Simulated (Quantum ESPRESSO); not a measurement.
ZrB, 2 atoms in the cell. Symmetry: Pmm2, No. 25, orthorhombic system. Conventional cell: a = 3.306 Å, b = 3.355 Å, c = 2.943 Å, α = 90.00°, β = 90.00°, γ = 90.00°. Zr (site symmetry mm2) is surrounded by 8 B at 2.60 to 2.99 Å and 2 Zr at 2.94 Å. Around B (site symmetry mm2) lie 8 Zr at 2.60 to 2.99 Å and 2 B at 2.94 Å. The cell was built by a generator and needn't be a form met in nature.

```yaml
Program: Quantum ESPRESSO 7.5
Task: phonons
Functional: PBE
Potentials_or_basis: SSSP 1.3 efficiency PBE
Cutoff: 748 eV
Density_cutoff: 5987 eV
k_mesh: 8 × 8 × 9
Occupations: cold, width 0.2 eV
Spin: no spin polarisation
Mixing_beta: 0.5
Most_SCF_iterations: 120
SCF_threshold: 4e-10 Ry
```

Potentials or basis: SSSP 1.3 efficiency PBE.

Run with:

```sh
$ OMP_NUM_THREADS=1 mpirun -n 4 pw.x -nk 4 -in pw.in > pw.out
$ OMP_NUM_THREADS=1 mpirun -n 4 pw.x -nk 4 -in relax.in > relax.out
$ OMP_NUM_THREADS=1 mpirun -n 4 pw.x -nk 4 -in scf2.in > scf2.out
$ OMP_NUM_THREADS=1 mpirun -n 4 ph.x -nk 4 -in ph.in > ph.out
$ OMP_NUM_THREADS=1 mpirun -n 1 dynmat.x -in dynmat.in > dynmat.out
```

Hardware: 4 MPI ranks on Arm Neoverse V2, with other jobs on the host.

Problem. How long does it take, and how much memory?

Solution. Run time: 3.1 min on 4 MPI ranks on Arm Neoverse V2, with other jobs on the host, peak memory 0.36 GiB a rank. Counts: scf iterations 92, k pools 4, bands 13, ion steps 12, k points 125, g dense 34327.
